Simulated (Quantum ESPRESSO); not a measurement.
# MgSe (P-6m2) in Quantum ESPRESSO: a series of runs

Runs on MgSe. Level: PBE. Tasks: band structure.

Everything below comes from runs of Quantum ESPRESSO 7.5. Logs are shortened: lines on timing, memory, paths and dates and some standing lists are left out, and cuts for length are marked.

### 1 The structure

Symmetry: P-6m2, No. 187, hexagonal system. Conventional cell: a = 4.490 Å, b = 4.490 Å, c = 2.759 Å, α = 90.00°, β = 90.00°, γ = 120.00°. Mg (site symmetry -6m2) has 2 Mg at 2.76 Å and 6 Se at 2.94 Å as nearest neighbours. Se (site symmetry -6m2) has 2 Se at 2.76 Å and 6 Mg at 2.94 Å as nearest neighbours.

The cell was built by a generator and needn't be a form met in nature.

### 2 Band structure, PBE

File pw.in:

```
&CONTROL
  calculation = 'scf'
  prefix = 'pwscf'
  outdir = './tmp'
  pseudo_dir = './pseudo'
  tprnfor = .true.
  tstress = .true.
  disk_io = 'low'
/
&SYSTEM
  ibrav = 0
  nat = 2
  ntyp = 2
  ecutwfc = 86
  nbnd = 20
  occupations = 'smearing'
  smearing = 'fd'
  degauss = 0.00367493
/
&ELECTRONS
  conv_thr = 4d-10
  electron_maxstep = 120
  mixing_beta = 0.5
/
ATOMIC_SPECIES
Mg    24.3050 Mg.upf
Se    78.9710 Se.upf
CELL_PARAMETERS angstrom
   4.4902595100    0.0000000000    0.0000000000
  -2.2451297500    3.8886788000    0.0000000000
   0.0000000000    0.0000000000    2.7588116000
ATOMIC_POSITIONS angstrom
Mg     0.0000000000    0.0000000000    0.0000000000
Se     2.2451297791    1.2962262537    1.3794058000
K_POINTS automatic
7 7 10 0 0 0
```

File pp_density.in:

```
&INPUTPP
  prefix = 'pwscf'
  outdir = './tmp'
  filplot = 'density.dat'
  plot_num = 0
/
&PLOT
  nfile = 1
  filepp(1) = 'density.dat'
  iflag = 3
  output_format = 6
  fileout = 'density.cube'
/
```

File pp_potential.in:

```
&INPUTPP
  prefix = 'pwscf'
  outdir = './tmp'
  filplot = 'potential.dat'
  plot_num = 11
/
&PLOT
  nfile = 1
  filepp(1) = 'potential.dat'
  iflag = 3
  output_format = 6
  fileout = 'potential.cube'
/
```

File pp_elf.in:

```
&INPUTPP
  prefix = 'pwscf'
  outdir = './tmp'
  filplot = 'elf.dat'
  plot_num = 8
/
&PLOT
  nfile = 1
  filepp(1) = 'elf.dat'
  iflag = 3
  output_format = 6
  fileout = 'elf.cube'
/
```

File bands.in:

```
&CONTROL
  calculation = 'bands'
  prefix = 'pwscf'
  outdir = './tmp'
  pseudo_dir = './pseudo'
  disk_io = 'low'
  verbosity = 'high'
/
&SYSTEM
  ibrav = 0
  nat = 2
  ntyp = 2
  ecutwfc = 86
  nbnd = 20
  occupations = 'smearing'
  smearing = 'fd'
  degauss = 0.00367493
/
&ELECTRONS
  conv_thr = 1d-08
  electron_maxstep = 120
  mixing_beta = 0.5
  diago_full_acc = .true.
/
ATOMIC_SPECIES
Mg    24.3050 Mg.upf
Se    78.9710 Se.upf
CELL_PARAMETERS angstrom
   4.4902595100    0.0000000000    0.0000000000
  -2.2451297500    3.8886788000    0.0000000000
   0.0000000000    0.0000000000    2.7588116000
ATOMIC_POSITIONS angstrom
Mg     0.0000000000    0.0000000000    0.0000000000
Se     2.2451297791    1.2962262537    1.3794058000
K_POINTS crystal
60
 0.0000000000  0.0000000000  0.0000000000 1
 0.1000000000  0.0000000000  0.0000000000 1
 0.2000000000  0.0000000000  0.0000000000 1
 0.3000000000  0.0000000000  0.0000000000 1
 0.4000000000  0.0000000000  0.0000000000 1
 0.5000000000  0.0000000000  0.0000000000 1
 0.4444444444  0.1111111111  0.0000000000 1
 0.3888888889  0.2222222222  0.0000000000 1
 0.3333333333  0.3333333333  0.0000000000 1
 0.2777777778  0.2777777778  0.0000000000 1
 0.2222222222  0.2222222222  0.0000000000 1
 0.1666666667  0.1666666667  0.0000000000 1
 0.1111111111  0.1111111111  0.0000000000 1
 0.0555555556  0.0555555556  0.0000000000 1
 0.0000000000  0.0000000000  0.0000000000 1
 0.0000000000  0.0000000000  0.0625000000 1
 0.0000000000  0.0000000000  0.1250000000 1
 0.0000000000  0.0000000000  0.1875000000 1
 0.0000000000  0.0000000000  0.2500000000 1
 0.0000000000  0.0000000000  0.3125000000 1
 0.0000000000  0.0000000000  0.3750000000 1
 0.0000000000  0.0000000000  0.4375000000 1
 0.0000000000  0.0000000000  0.5000000000 1
 0.0833333333  0.0000000000  0.5000000000 1
 0.1666666667  0.0000000000  0.5000000000 1
 0.2500000000  0.0000000000  0.5000000000 1
 0.3333333333  0.0000000000  0.5000000000 1
 0.4166666667  0.0000000000  0.5000000000 1
 0.5000000000  0.0000000000  0.5000000000 1
 0.4444444444  0.1111111111  0.5000000000 1
 0.3888888889  0.2222222222  0.5000000000 1
 0.3333333333  0.3333333333  0.5000000000 1
 0.2857142857  0.2857142857  0.5000000000 1
 0.2380952381  0.2380952381  0.5000000000 1
 0.1904761905  0.1904761905  0.5000000000 1
 0.1428571429  0.1428571429  0.5000000000 1
 0.0952380952  0.0952380952  0.5000000000 1
 0.0476190476  0.0476190476  0.5000000000 1
 0.0000000000  0.0000000000  0.5000000000 1
 0.5000000000  0.0000000000  0.5000000000 1
 0.5000000000  0.0000000000  0.4500000000 1
 0.5000000000  0.0000000000  0.4000000000 1
 0.5000000000  0.0000000000  0.3500000000 1
 0.5000000000  0.0000000000  0.3000000000 1
 0.5000000000  0.0000000000  0.2500000000 1
 0.5000000000  0.0000000000  0.2000000000 1
 0.5000000000  0.0000000000  0.1500000000 1
 0.5000000000  0.0000000000  0.1000000000 1
 0.5000000000  0.0000000000  0.0500000000 1
 0.5000000000  0.0000000000  0.0000000000 1
 0.3333333333  0.3333333333  0.0000000000 1
 0.3333333333  0.3333333333  0.0555555556 1
 0.3333333333  0.3333333333  0.1111111111 1
 0.3333333333  0.3333333333  0.1666666667 1
 0.3333333333  0.3333333333  0.2222222222 1
 0.3333333333  0.3333333333  0.2777777778 1
 0.3333333333  0.3333333333  0.3333333333 1
 0.3333333333  0.3333333333  0.3888888889 1
 0.3333333333  0.3333333333  0.4444444444 1
 0.3333333333  0.3333333333  0.5000000000 1
```

Potentials or basis: PseudoDojo 0.5 SR PBE standard.

Launch:

```sh
OMP_NUM_THREADS=1 pw.x -in pw.in > pw.out
OMP_NUM_THREADS=1 pp.x -in pp_density.in > pp_density.out
OMP_NUM_THREADS=1 pp.x -in pp_potential.in > pp_potential.out
OMP_NUM_THREADS=1 pp.x -in pp_elf.in > pp_elf.out
OMP_NUM_THREADS=1 pw.x -in bands.in > bands.out
```

pw.out:

```text
This program is part of the open-source Quantum ESPRESSO suite
     for quantum simulation of materials; please cite
[... 9 lines left out ...]
     --------------------
     sticks:   dense  smooth     PW     G-vecs:    dense   smooth      PW
     Sum        1711    1711    499                35101    35101    5555

     Using Slab Decomposition

     bravais-lattice index     =            0
     lattice parameter (alat)  =       8.4854  a.u.
     unit-cell volume          =     325.0814 (a.u.)^3
     number of atoms/cell      =            2
     number of atomic types    =            2
     number of electrons       =        26.00
     number of Kohn-Sham states=           20
     kinetic-energy cutoff     =      86.0000  Ry
     charge density cutoff     =     344.0000  Ry
     scf convergence threshold =      4.0E-10
     mixing beta               =       0.5000
     number of iterations used =            8  plain     mixing
     Exchange-correlation= PBE
                           (   1   4   3   4   0   0   0)

     celldm(1)=   8.485361  celldm(2)=   0.000000  celldm(3)=   0.000000
     celldm(4)=   0.000000  celldm(5)=   0.000000  celldm(6)=   0.000000

     crystal axes: (cart. coord. in units of alat)
               a(1) = (   1.000000   0.000000   0.000000 )
               a(2) = (  -0.500000   0.866025   0.000000 )
               a(3) = (   0.000000   0.000000   0.614399 )

     reciprocal axes: (cart. coord. in units 2 pi/alat)
               b(1) = (  1.000000  0.577350 -0.000000 )
               b(2) = (  0.000000  1.154701  0.000000 )
               b(3) = (  0.000000 -0.000000  1.627606 )

     PseudoPot. # 1 for Mg read from file:
     Mg.upf
     Pseudo is Norm-conserving, Zval = 10.0
     Generated using ONCVPSP code by D. R. Hamann
     Using radial grid of 1510 points,  4 beta functions with:
                l(1) =   0
                l(2) =   0
                l(3) =   1
                l(4) =   1

     PseudoPot. # 2 for Se read from file:
     Se.upf
     Pseudo is Norm-conserving + core correction, Zval = 16.0
     Generated using ONCVPSP code by D. R. Hamann
     Using radial grid of 1214 points,  6 beta functions with:
                l(1) =   0
                l(2) =   0
                l(3) =   1
                l(4) =   1
                l(5) =   2
                l(6) =   2

     atomic species   valence    mass     pseudopotential
     Mg               10.00    24.30500     Mg( 1.00)
     Se               16.00    78.97100     Se( 1.00)

     12 Sym. Ops. (no inversion) found

   Cartesian axes

     site n.     atom                  positions (alat units)
         1        Mg     tau(   1) = (   0.0000000   0.0000000   0.0000000  )
         2        Se     tau(   2) = (   0.5000000   0.2886751   0.3071996  )

     number of k points=    48  Fermi-Dirac smearing, width (Ry)=  0.0037
                       cart. coord. in units 2pi/alat
        k(    1) = (   0.0000000   0.0000000   0.0000000), wk =   0.0040816
        k(    2) = (   0.0000000   0.0000000   0.1627606), wk =   0.0081633
        k(    3) = (   0.0000000   0.0000000   0.3255213), wk =   0.0081633
        k(    4) = (   0.0000000   0.0000000   0.4882819), wk =   0.0081633
        k(    5) = (   0.0000000   0.0000000   0.6510426), wk =   0.0081633
        k(    6) = (   0.0000000   0.0000000  -0.8138032), wk =   0.0040816
[... 40 lines left out ...]
        k(   47) = (   0.2857143   0.4948717   0.6510426), wk =   0.0489796
        k(   48) = (   0.2857143   0.4948717  -0.8138032), wk =   0.0244898

     Dense  grid:    35101 G-vectors     FFT dimensions: (  54,  54,  32)

     Initial potential from superposition of free atoms

     starting charge      25.9991, renormalised to      26.0000
     Starting wfcs are   14 randomized atomic wfcs +    6 random wfcs

     Self-consistent Calculation

     iteration #  1     ecut=    86.00 Ry     beta= 0.50
     Davidson diagonalization with overlap
     ethr =  1.00E-02,  avg # of iterations =  4.8

     Threshold (ethr) on eigenvalues was too large:
     Diagonalizing with lowered threshold

     Davidson diagonalization with overlap
     ethr =  1.52E-04,  avg # of iterations =  4.2

     total energy              =    -361.31305214 Ry
     estimated scf accuracy    <       0.03935243 Ry

     iteration #  2     ecut=    86.00 Ry     beta= 0.50
     Davidson diagonalization with overlap
     ethr =  1.51E-04,  avg # of iterations =  2.2

     total energy              =    -361.31977477 Ry
     estimated scf accuracy    <       0.00367526 Ry

     iteration #  3     ecut=    86.00 Ry     beta= 0.50
     Davidson diagonalization with overlap
     ethr =  1.41E-05,  avg # of iterations =  3.0

     total energy              =    -361.31993770 Ry
     estimated scf accuracy    <       0.00071970 Ry

     iteration #  4     ecut=    86.00 Ry     beta= 0.50
     Davidson diagonalization with overlap
     ethr =  2.77E-06,  avg # of iterations =  3.5

     total energy              =    -361.31997031 Ry
     estimated scf accuracy    <       0.00001069 Ry

     iteration #  5     ecut=    86.00 Ry     beta= 0.50
     Davidson diagonalization with overlap
     ethr =  4.11E-08,  avg # of iterations =  2.0

     total energy              =    -361.31997281 Ry
     estimated scf accuracy    <       0.00000112 Ry

     iteration #  6     ecut=    86.00 Ry     beta= 0.50
     Davidson diagonalization with overlap
     ethr =  4.30E-09,  avg # of iterations =  2.0

     total energy              =    -361.31997304 Ry
     estimated scf accuracy    <       0.00000003 Ry

     iteration #  7     ecut=    86.00 Ry     beta= 0.50
     Davidson diagonalization with overlap
     ethr =  9.81E-11,  avg # of iterations =  2.4

     total energy              =    -361.31997304 Ry
     estimated scf accuracy    <          1.2E-09 Ry

     iteration #  8     ecut=    86.00 Ry     beta= 0.50
     Davidson diagonalization with overlap
     ethr =  4.80E-12,  avg # of iterations =  2.3

     End of self-consistent calculation

          k = 0.0000 0.0000 0.0000 (  4395 PWs)   bands (ev):

   -69.1592 -40.7559 -40.7066 -40.7066 -40.6066 -40.6066 -35.9267 -35.9267
   -35.8767  -7.2095   3.8088   3.8088   5.5576  10.3522  10.3522  10.3825
    13.1555  16.7597  22.1604  22.1604

          k = 0.0000 0.0000 0.1628 (  4383 PWs)   bands (ev):

   -69.1585 -40.7527 -40.7075 -40.7075 -40.6065 -40.6065 -35.9259 -35.9259
   -35.8841  -7.0439   3.9661   3.9661   5.7324   8.8606  10.5300  10.5300
    13.3695  18.1324  20.4333  20.4333

          k = 0.0000 0.0000 0.3255 (  4383 PWs)   bands (ev):

   -69.1567 -40.7444 -40.7097 -40.7097 -40.6063 -40.6063 -35.9240 -35.9240
   -35.9035  -6.5605   4.4204   4.4204   5.8769   6.6473  11.0613  11.0613
    13.7988  17.7510  17.7510  17.7940

          k = 0.0000 0.0000 0.4883 (  4371 PWs)   bands (ev):

   -69.1545 -40.7341 -40.7126 -40.7126 -40.6060 -40.6060 -35.9273 -35.9216
   -35.9216  -5.8149   3.6625   5.1029   5.1029   7.2849  11.9332  11.9332
    13.8738  15.3407  15.3407  16.4192

          k = 0.0000 0.0000 0.6510 (  4402 PWs)   bands (ev):

   -69.1527 -40.7257 -40.7148 -40.7148 -40.6058 -40.6058 -35.9466 -35.9196
   -35.9196  -4.9828   1.7648   5.8258   5.8258   8.4145  12.5890  12.9827
    12.9827  13.6941  13.6941  16.8143

          k = 0.0000 0.0000-0.8138 (  4432 PWs)   bands (ev):

   -69.1520 -40.7225 -40.7157 -40.7157 -40.6057 -40.6057 -35.9539 -35.9189
   -35.9189  -4.5521   0.9714   6.1751   6.1751   9.2101  11.5921  12.7323
    12.7323  14.2578  14.2578  15.7485

          k = 0.0000 0.1650 0.0000 (  4399 PWs)   bands (ev):

   -69.1592 -40.7559 -40.7066 -40.7066 -40.6066 -40.6066 -35.9268 -35.9267
   -35.8767  -7.1626   2.9637   3.6975   6.5087   9.9242  10.4055  10.8145
    14.2652  16.8946  20.9106  21.3758

          k = 0.0000 0.1650 0.1628 (  4387 PWs)   bands (ev):

   -69.1585 -40.7527 -40.7075 -40.7075 -40.6065 -40.6065 -35.9260 -35.9260
   -35.8841  -6.9976   3.1318   3.8555   6.6702   8.8932  10.1170  10.9895
    14.4483  18.1864  19.7318  20.1193
[... 211 lines left out ...]
          k = 0.2857 0.4949 0.1628 (  4378 PWs)   bands (ev):

   -69.1585 -40.7527 -40.7075 -40.7075 -40.6064 -40.6064 -35.9263 -35.9261
   -35.8841  -6.7594   1.6306   2.6991   9.0497   9.3617  10.8776  12.8078
    16.2431  17.3230  18.8376  19.2883

          k = 0.2857 0.4949 0.3255 (  4372 PWs)   bands (ev):

   -69.1567 -40.7444 -40.7098 -40.7097 -40.6063 -40.6062 -35.9243 -35.9242
   -35.9034  -6.2859   2.1545   3.1887   6.4875   9.7995  11.3401  13.1389
    14.6376  15.6921  17.8189  20.1281

          k = 0.2857 0.4949 0.4883 (  4374 PWs)   bands (ev):

   -69.1545 -40.7340 -40.7126 -40.7126 -40.6060 -40.6060 -35.9272 -35.9219
   -35.9217  -5.5584   2.9715   3.9457   4.0457  10.3732  11.5945  12.2482
    13.3491  14.8516  18.1121  19.7204

          k = 0.2857 0.4949 0.6510 (  4375 PWs)   bands (ev):

   -69.1527 -40.7257 -40.7149 -40.7148 -40.6058 -40.6058 -35.9465 -35.9199
   -35.9197  -4.7539   2.1597   3.9210   4.8066   9.7236  10.7496  11.5526
    13.9344  15.6140  17.5869  18.5318

          k = 0.2857 0.4949-0.8138 (  4388 PWs)   bands (ev):

   -69.1520 -40.7225 -40.7157 -40.7157 -40.6057 -40.6057 -35.9538 -35.9191
   -35.9190  -4.3432   1.3845   4.4445   5.2624   8.9298  10.1052  11.7699
    14.9929  15.9081  16.7869  17.4118

     the Fermi energy is     8.1508 ev

!    total energy              =    -361.31997304 Ry
     estimated scf accuracy    <          1.3E-10 Ry
     smearing contrib. (-TS)   =      -0.00077427 Ry
     internal energy E=F+TS    =    -361.31919877 Ry

     The total energy is F=E-TS. E is the sum of the following terms:
     one-electron contribution =    -245.16599339 Ry
     hartree contribution      =     122.41191424 Ry
     xc contribution           =     -64.29881479 Ry
     ewald contribution        =    -174.26630482 Ry

     convergence has been achieved in   8 iterations

     Forces acting on atoms (cartesian axes, Ry/au):

     atom    1 type  1   force =     0.00000000    0.00000000    0.00000000
     atom    2 type  2   force =     0.00000000    0.00000000    0.00000000

     Total force =     0.000000     Total SCF correction =     0.000000

     Computing stress (Cartesian axis) and pressure

          total   stress  (Ry/bohr**3)                   (kbar)     P=       28.29
  -0.00011479   0.00000000   0.00000000          -16.89        0.00        0.00
   0.00000000  -0.00011479   0.00000000            0.00      -16.89        0.00
   0.00000000   0.00000000   0.00080657            0.00        0.00      118.65

=------------------------------------------------------------------------------=
   JOB DONE.
=------------------------------------------------------------------------------=
```

Wall time 98 s (1 thread of Arm Neoverse V2, shared host); peak memory 0.12 GiB.

Results:

```
Free energy            : -4916.0087 eV
Pressure               : 2.8 GPa
Band gap on the k mesh : none (metal or under the smearing width)
```

Levels at the corners of the path, in eV from the Fermi level:
```csv
point,band 10,band 11,band 12,band 13,band 14,band 15,band 16,band 17
Γ,-15.36,-4.34,-4.34,-2.59,2.20,2.20,2.23,5.00
M,-15.10,-6.90,-4.86,-0.84,2.36,4.00,6.22,7.12
K,-15.06,-6.69,-5.75,1.34,2.37,3.12,3.52,8.61
Γ,-15.36,-4.34,-4.34,-2.59,2.20,2.20,2.23,5.00
A,-12.70,-7.18,-1.98,-1.98,1.06,3.44,4.58,4.58
L,-12.51,-6.80,-3.87,-2.38,0.48,2.62,3.47,5.05
H,-12.49,-6.75,-3.70,-2.98,0.82,1.74,3.77,7.52
A,-12.70,-7.18,-1.98,-1.98,1.06,3.44,4.58,4.58
L,-12.51,-6.80,-3.87,-2.38,0.48,2.62,3.47,5.05
M,-15.10,-6.90,-4.86,-0.84,2.36,4.00,6.22,7.12
K,-15.06,-6.69,-5.75,1.34,2.37,3.12,3.52,8.61
H,-12.49,-6.75,-3.70,-2.98,0.82,1.74,3.77,7.52
```

(Continued in part 2 of 4.)
